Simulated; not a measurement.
A relaxed cell of TaAl5N6 is given with its symmetry left out. The cell was found from a structure generator's guess, not taken from experiment.

Computed with DFT PBE, scalar-relativistic, plane waves, PAW. Cutoff 420 eV, Γ-centred mesh, Gaussian smearing, no spin polarisation.

```xyz
12
Lattice="2.8710 0.0000 0.0000 -1.4355 2.4863 0.0000 0.0000 0.0000 15.1639" Properties=species:S:1:pos:R:3 pbc="T T T"
Ta    0.0000    0.0000    7.5820
Al    0.0000    0.0000   12.7211
Al    0.0000    0.0000    2.4428
Al    0.0000    0.0000    0.0000
Al    0.0000    0.0000    4.8873
Al    0.0000    0.0000   10.2766
N     0.0000    1.6576   13.9429
N     0.0000    1.6576    3.6620
N     0.0000    1.6576    9.1072
N     1.4355    0.8288    1.2210
N     1.4355    0.8288    6.0567
N     1.4355    0.8288   11.5019
```

Energies over the elements count from the elements' standard structures at the same level (N₂ as a molecule), with no fitted energy shifts.

Q: Find its symmetry and describe it.

A: P-3m1 (No. 164). Conventional cell: a = 2.871 Å, c = 15.164 Å. Ta has 6 N at 2.25 Å, 2 Al at 2.69 Å and 6 Ta at 2.87 Å; around Al on a site of symmetry 3m lie 6 N at 2.06 Å; Al on a site of symmetry -3m has 6 N at 2.06 Å; N on its first site has 6 Al at 2.06 Å; 3 more sites not described.

Q: How far does it lie from the elements in energy?

A: −1.00 eV/atom.

Q: Is it a metal?

A: Yes, bands cross the Fermi level on the 18×18×4 mesh, though with few states there, as in a semimetal.

The last run used an 18×18×4 mesh (in the run's order of axes) for its 12-atom cell and Gaussian smearing of 0.10 eV. Spin–orbit coupling, which can matter for Ta, is left out. Symmetry constrained the relaxation, so the result can be a saddle point. Another cell of TaAl5N6 relaxed alike, in P4/mmm, lies 26 meV/atom lower, so this cell isn't the stable form at this level.

Wall times with 12 atoms in the input, where recorded: PBE single point (3 runs), 2.9 to 13 s each; PBE cell relaxation (3 runs), 35 s to 2.9 min each. They ran on one thread of Arm Neoverse V2. Launch command: `dft run input.yaml --threads 1 --pin off --max-ram 2560MiB --backend cpu --events-out ev --progress --plain --runs-dir out`. Each time covers all that its run computed. The hosts were shared with other jobs. The program was a development build.
